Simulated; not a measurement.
The elements of this relaxed trial sheet are hidden behind letters. This is a two-dimensional sheet: the third axis spans vacuum and isn't periodic.

```
lattice vectors (Å)
   4.2134    0.0000    0.0000
   0.0000    4.2134    0.0000
   0.0000    0.0000   31.7988
fractional positions
X 0.0000 0.0000 0.2836
Z 0.0000 0.0000 0.3425
Q 0.5000 0.0000 0.2807
Q 0.0000 0.5000 0.2807
Q 0.0000 0.0000 0.2227
```

Level of theory: DFT PBE, scalar-relativistic, plane waves, PAW. The final run on the 5-atom cell used 420 eV, a Γ-centred 10×10×1 mesh, 0.10 eV smearing and collinear spin.

- Layer group: p4mm (No. 55)
- In-plane cell: a = 4.213 Å, b = 4.213 Å, γ = 90.0°
- Area per atom: 3.55 Å²
- Thickness between the outermost nuclei: 3.81 Å
- Energy over the elements: −2.754 eV/atom
- Gap on the 10×10×1 mesh of the 5-atom cell: 0.73 eV
- Net moment per atom: 0.20 μB

Energies are uncorrected and count from the elements' standard states at the same level.

**Question.** X is a d-block element of period 5, Z is a p-block element of period 2 and Q is a p-block element of period 2. Which elements are they?

**Answer.** X = Zr, Z = O, Q = F, so the formula is ZrOF3. Zr at height 1.94 Å has 1 O at 1.87 Å and 5 F at 1.94–2.11 Å; O at height 3.81 Å has 1 Zr at 1.87 Å; F at height 1.84 Å has 2 Zr at 2.11 Å. Other elements may fit the hints; this set was computed.

Kohn–Sham gaps at this level usually fall short of measured ones. The magnetic state reached may not be the lowest. Symmetry constrained the relaxation, so the result can be a saddle point.

Wall-clock times with 5 atoms in the input, where recorded: PBE single point (2 runs), 11 to 29 s each; PBE cell relaxation (2 runs), 60 s to 7.6 min each. They ran on one thread of Intel Xeon Platinum 8223CL (Skylake/Cascade Lake). Launch command: `dft run input.yaml --threads 1 --pin off --max-ram 2048MiB --backend cpu --events-out ev --progress --plain --runs-dir out`. Each time covers all that its run computed. The hosts were shared, so the times are rough. The program was a development build.
